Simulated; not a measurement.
All numbers below come from DFT PBE, scalar-relativistic, plane waves, PAW, and for the lanthanide a 4f-in-core norm-conserving potential. Cutoff 660 eV, Γ-centred meshes of about 0.25 Å⁻¹ or finer for metals and 0.3 Å⁻¹ for insulators (2π included), Gaussian smearing. No spin polarisation.

These are static total energies at zero pressure.

Two forms of Nd2BeCl were relaxed alike.

A.

```xyz
4
Lattice="3.4255 0.0000 0.0000 0.0000 3.4255 0.0000 0.0000 0.0000 8.0009" Properties=species:S:1:pos:R:3 pbc="T T T"
Nd    0.0000    0.0000    5.7586
Nd    0.0000    0.0000    2.2423
Be    1.7127    1.7127    4.0005
Cl    1.7127    1.7127    0.0000
```

B.

```xyz
4
Lattice="4.8331 0.0000 0.0000 0.0000 1.7261 5.6477 0.0000 -1.7261 5.6477" Properties=species:S:1:pos:R:3 pbc="T T T"
Nd    0.0000    0.0000    9.8565
Nd    2.4165    0.0000    1.4453
Be    0.0000    0.0000    6.9877
Cl    2.4165    0.0000    4.3013
```

Question: Which form is favoured at zero pressure, and by what margin per atom?

Answer: A is lower, by 51 meV/atom. A has space group P4/mmm (No. 123), 23.5 Å³/atom and no gap on its mesh; B has space group Amm2 (No. 38), 23.6 Å³/atom and no gap. Counting Be or Nd atoms around Cl (for each partner element, those within 1.25 times its shortest distance or 1.15 times the sum of covalent radii, where it is the nearest in units of that sum or under 1.3), A has Cl 8 and B has Cl 7. Both come from trial cells of a structure search, whose lowest cell (I4_1/amd, 24.5 Å³/atom) lies 96 meV/atom below the lower of the two.

In P4/mmm, Amm2 an odd number of valence electrons (the lanthanide is held trivalent, its 4f shell in the core) allows no gap without spin; another valence of the lanthanide, a larger cell or a magnetic state could open one. Cells relaxed within their symmetry can be saddle points. Some candidate types were left out of the draw beforehand, so a known form may be missing.

The lanthanide is trivalent by construction, without f bands, f moments or other valences.

Cost: 3 of the runs behind this (PBE cell relaxation; inputs of 4 to 8 atoms) took 82 s to 4.4 min of wall time each, on one thread of Arm Neoverse V2. Launch command: `dft run input.yaml --threads 1 --pin off --max-ram 2816MiB --backend cpu --events-out ev --progress --plain --runs-dir out`. The hosts were shared, so the times are rough. The program was a development build.
